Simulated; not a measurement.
The elements of this relaxed trial crystal are hidden behind letters.

```
lattice vectors (Å)
   5.3277   -1.9122    0.0000
   5.3277    1.9122    0.0000
  -1.1320    0.0000    8.7923
fractional positions
X 0.0416 0.0416 0.3611
X 0.9584 0.9584 0.6389
Z 0.1410 0.1410 0.0365
Z 0.8590 0.8590 0.9635
Z 0.2636 0.2636 0.7354
Z 0.7364 0.7364 0.2646
Q 0.6934 0.6934 0.0576
Q 0.3066 0.3066 0.9424
Q 0.5887 0.5887 0.3545
Q 0.1348 0.1348 0.5882
Q 0.7835 0.7835 0.7529
Q 0.4113 0.4113 0.6455
Q 0.8652 0.8652 0.4118
Q 0.2165 0.2165 0.2471
Q 0.9755 0.9755 0.1344
Q 0.0245 0.0245 0.8656
```

All numbers below come from DFT PBE, scalar-relativistic, plane waves, PAW. The final run on the 16-atom cell used 420 eV, a Γ-centred 10×10×4 mesh, 0.02 eV smearing and no spin polarisation.

| Item | Value |
| --- | --- |
| Space group | C2/m (No. 12) |
| Conventional cell | a = 10.655 Å, b = 3.824 Å, c = 8.865 Å, β = 97.3° |
| Volume per atom | 11.20 Å³ |
| Density | 5.84 g/cm³ |
| Formation energy | −2.739 eV/atom |
| Gap on the 10×10×4 mesh of the 16-atom cell | 0.36 eV |

Energies are uncorrected and count from the elements' standard states at the same level.

**Question.** X is a d-block element of period 6, Z is a p-block element of period 3 and Q is a p-block element of period 2. Which elements are they?

**Answer.** X = Ta, Z = Al, Q = O, so the formula is TaAl2O5. Density times volume gives a mean mass of 5.84 × 11.20/1.6605 = 39.4 u per atom, and this set has 39.4 u. Ta has 6 O at 1.98–2.23 Å, 1 Ta at 2.72 Å and 4 Al at 3.02–3.26 Å; Al on its first site is surrounded by 6 O at 1.83–2.06 Å, 6 Al at 2.87–3.14 Å and 1 Ta at 3.19 Å; around O on its first site lie 1 Al at 1.83 Å and 3 Al at 1.99–2.05 Å; 5 more sites not described. Other sets within the hints have nearly the same mass, so mass alone doesn't settle it; this one was computed.

These runs have no spin–orbit coupling, which can matter for Ta. Kohn–Sham gaps at this level usually fall short of measured ones. A later test with randomly moved atoms came back to the same energy, though modes that don't fit the test's cell weren't probed. Small gaps are read on the mesh alone, and bands can cross between its points.

Timing: of two of the runs behind this (PBE cell relaxation; inputs of 16 atoms), the shorter took 2.3 min of wall time and the longer 13 min, on one thread of Intel Xeon Platinum 8259CL (Skylake/Cascade Lake). Launch command: `dft run input.yaml --threads 1 --pin off --max-ram 2560MiB --backend cpu --events-out ev --progress --plain --runs-dir out`. The hosts were shared, and the program was a development build.
